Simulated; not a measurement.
Theory: DFT PBE, scalar-relativistic, plane waves, PAW. All cells share a 420 eV cutoff and Γ-centred k meshes spaced about 0.3 Å⁻¹ or finer (0.25 for metals, 2π included). No spin polarisation.

Temperature and zero-point effects are left out.

Compare these two cells of SnBr3, each relaxed at this level.

A.

```xyz
4
Lattice="5.5425 0.0000 0.0000 0.0000 5.5425 0.0000 0.0000 0.0000 5.5425" Properties=species:S:1:pos:R:3 pbc="T T T"
Sn    2.7712    2.7712    2.7712
Br    0.0000    2.7712    2.7712
Br    2.7712    0.0000    2.7712
Br    2.7712    2.7712    0.0000
```

B.

```xyz
8
Lattice="3.5436 2.0459 6.3854 -3.5436 2.0459 6.3854 0.0000 -4.0918 6.3854" Properties=species:S:1:pos:R:3 pbc="T T T"
Sn    0.0000    0.0000    9.5781
Sn    0.0000    0.0000    0.0000
Br   -2.1928    0.0674   11.1028
Br    1.1548    1.8653   11.1028
Br    1.0380   -1.9327   11.1028
Br   -1.0380    1.9327    8.0534
Br   -1.1548   -1.8653    8.0534
Br    2.1928   -0.0674    8.0534
```

Question: Which would you expect to be lower, and how large is the difference?

Answer: B is lower, by 83 meV/atom. A has the ReO3 type, space group Pm-3m (No. 221), 42.6 Å³/atom and no gap on its mesh; B has space group R-3 (No. 148), 34.7 Å³/atom and a gap of 0.98 eV. The denser one is the lower, and pressure would at first widen the difference. In A, Sn has 6 Br at 2.77 Å; Br has 2 Sn at 2.77 Å. In B, around Sn on its first site lie 6 Br at 2.67 Å; around Sn on its second site lie 6 Br at 3.01 Å; around Br lie 1 Sn at 2.67 Å and 1 Sn at 3.01 Å. Both come from trial cells of a structure search, whose lowest cell (R3, 40.4 Å³/atom) lies 54 meV/atom below the lower of the two.

Kohn–Sham gaps at this level usually fall short of measured ones. In Pm-3m an odd number of electrons in the primitive cell allows no gap without spin; a larger cell or a magnetic state could open one. With atoms moved at random, B came back. A had no clear such test and can be a saddle point. Some structure types and database cells were kept out of the candidates from the start, so a known form may be missing.

Time and hardware: 3 of the runs behind this (PBE cell relaxation; inputs of 4 to 8 atoms) took 3.8 to 15 min of wall time each, on one thread of Intel Xeon at 2.5 GHz (Skylake/Cascade Lake). Launch command: `dft run input.yaml --threads 1 --pin off --max-ram 2560MiB --backend cpu --events-out ev --progress --plain --runs-dir out`. The hosts were shared with other jobs. The program was a development build.
